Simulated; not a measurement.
Computed with DFT PBE, scalar-relativistic, plane waves, PAW. All cells share a 420 eV cutoff and Γ-centred k meshes spaced at most about 0.3 Å⁻¹ (about 0.25 or finer for metals, 2π included). No spin polarisation.

Each guess is relaxed in cell and atoms at zero pressure, on a coarse mesh first where it starts far from rest and then on a converged one. The steps can't lower the symmetry of the start, but it can rise. Energies are static (0 K, no zero-point motion).

Two unrelaxed guesses for TlSnH3:

Guess 1.

```
Tl Sn H
1.0
     4.55482    0.00000    0.00000
     0.00000    4.55482    0.00000
     0.00000    0.00000    8.42374
Tl Sn H
2 2 6
Direct
  0.50000 0.50000 0.78637
  0.50000 0.50000 0.21363
  0.00000 0.00000 0.31573
  0.00000 0.00000 0.68427
  0.25187 0.00000 0.50000
  0.74813 0.00000 0.50000
  0.00000 0.25187 0.50000
  0.00000 0.74813 0.50000
  0.50000 0.50000 0.50000
  0.00000 0.00000 0.50000
```

Guess 2.

```
Tl Sn H
1.0
     4.33014    0.00000    0.00000
     0.00000    4.33014    0.00000
     0.00000    0.00000    4.33014
Tl Sn H
1 1 3
Direct
  0.50000 0.50000 0.50000
  0.00000 0.00000 0.00000
  0.00000 0.50000 0.50000
  0.50000 0.00000 0.50000
  0.50000 0.50000 0.00000
```

Problem. Do they relax into the same structure? If not, which is lower?

Solution. No. Guess 1 ends lower, by 0.41 eV/atom. Guess 1: P4/mmm at 17.5 Å³/atom → P4/mmm at 16.0 Å³/atom; Guess 2: Pm-3m at 16.2 Å³/atom → Pm-3m (cubic perovskite type) at 15.0 Å³/atom. Counting H atoms around Sn and Tl (those within 1.25 times the shortest such distance or 1.15 times the sum of covalent radii; the shortest distance is added where it is long for a bond), the end of guess 1 has Tl 1, Sn 1 and the end of guess 2 has Tl 6, Sn 12 from 3.0 Å. The end of guess 1 holds H–H pairs as short as in free H₂ molecules (shortest 0.76 Å); in the end of guess 2 the shortest H–H distance is 2.98 Å. End of guess 1. Conventional cell: a = 4.665 Å, c = 7.373 Å. Tl is surrounded by 1 H at 2.03 Å; around Sn lies 1 H at 2.14 Å; H on a site of symmetry m2m is surrounded by 1 H at 0.76 Å, 1 H at 1.95 Å and 2 H at 2.36 Å; 2 more sites not described. End of guess 2. Conventional cell: a = 4.219 Å. Around Tl lie 6 H at 2.11 Å; Sn is surrounded by 12 H at 2.98 Å (long contacts); around H lie 2 Tl at 2.11 Å, 4 Sn at 2.98 Å and 8 H at 2.98 Å.

Ends held by symmetry can be saddle points. Even the lowest of the cells shown lies +0.33 eV/atom against the elements. Spin–orbit coupling, which can matter for Tl, is left out. With hydrogen, zero-point motion can shift such differences by 10 meV/atom or more. Some types were kept out of the candidates beforehand, so the set may lack a known form.
